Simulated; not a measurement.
The elements of this relaxed trial crystal are hidden behind letters.

```
lattice vectors (Å)
  -2.1598    3.6772    3.1657
   2.1598   -3.6772    3.1657
   2.1598    3.6772   -3.1657
fractional positions
X 0.3499 0.8499 0.5000
Z 0.9816 0.2318 0.7498
Z 0.4820 0.2318 0.2502
```

These are results of an electronic-structure code, DFT PBE, scalar-relativistic, plane waves, PAW, not measurements. Plane waves to 420 eV, a 6×6×6 mesh through Γ for the 3-atom cell and 0.02 eV Gaussian smearing; no spin polarisation.

| Item | Value |
| --- | --- |
| Space group | Imm2 (No. 44) |
| Conventional cell | a = 4.320 Å, b = 7.354 Å, c = 6.331 Å |
| Volume per atom | 33.52 Å³ |
| Density | 3.30 g/cm³ |
| Formation energy | −1.963 eV/atom |
| Gap on the 6×6×6 mesh of the 3-atom cell | 3.64 eV |

Energies are uncorrected and count from the elements' standard states at the same level.

Problem. X is an s-block element of period 4 and Z is a p-block element of period 4. Which elements are they?

Solution. X = Ca, Z = Br, so the formula is CaBr2. Density times volume gives a mean mass of 3.30 × 33.52/1.6605 = 66.6 u per atom, and this set has 66.6 u. Among the elements that the hints allow, noble gases aside, only these give it. Ca is surrounded by 6 Br at 2.93–3.04 Å; Br is surrounded by 3 Ca at 2.93–3.04 Å.

Kohn–Sham gaps at this level usually fall short of measured ones. A later test with randomly moved atoms came back to the same energy, though modes that don't fit the test's cell weren't probed.

Wall-clock times with 3 atoms in the input, where recorded: PBE single point, 5.8 s; PBE cell relaxation, 42 s. They ran on one thread of Arm Neoverse V2. Launch command: `dft run input.yaml --threads 1 --pin off --max-ram 2560MiB --backend cpu --events-out ev --progress --plain --runs-dir out`. This isn't a like-for-like benchmark. The hosts were shared, so the times are rough. The program was a development build.
